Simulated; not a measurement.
## Al4Co3Ni (P4/mmm) at 2 levels of theory

One geometry, relaxed with PBE; plane waves with PAW potentials, scalar-relativistic. Collinear spin, ending at 0.9 μB a primitive cell. Gaps are the least over mesh and band path; pressure is positive in compression.

```
Al Co Ni
1.0
     4.03956    0.00000    0.00000
     0.00000    4.03956    0.00000
     0.00000    0.00000    5.76871
Al Co Ni
4 3 1
Direct
  0.00000 0.50000 0.75258
  0.00000 0.50000 0.24742
  0.50000 0.00000 0.75258
  0.50000 0.00000 0.24742
  0.00000 0.00000 0.00000
  0.00000 0.00000 0.50000
  0.50000 0.50000 0.00000
  0.50000 0.50000 0.50000
```

| level | cutoff (eV) | k mesh | gap (eV) | pressure (GPa) | largest moment (μB) |
| --- | --- | --- | --- | --- | --- |
| PBE | 420 | 10×10×8 | 0 | 0.0 | 0.46 |

Problem. What comes out on the same cell with PBEsol?

Solution.
```tsv
level	cutoff (eV)	k mesh	gap (eV)	pressure (GPa)	largest moment (μB)
PBEsol	420	10×10×8	0	-5.6	0.37
```

It was reached by relaxing an invented guess, and it needn't be the stable form of this composition.

Cost: 3 of the runs behind this (inputs of 8 atoms) needed 8.3 to 17 min of wall time each, on one thread of Intel Xeon at 2.5 GHz (Skylake/Cascade Lake). Of these: PBEsol single point, 11 min; PBE cell relaxation, 17 min. This isn't a like-for-like benchmark. The hosts were shared, and the program was a development build.
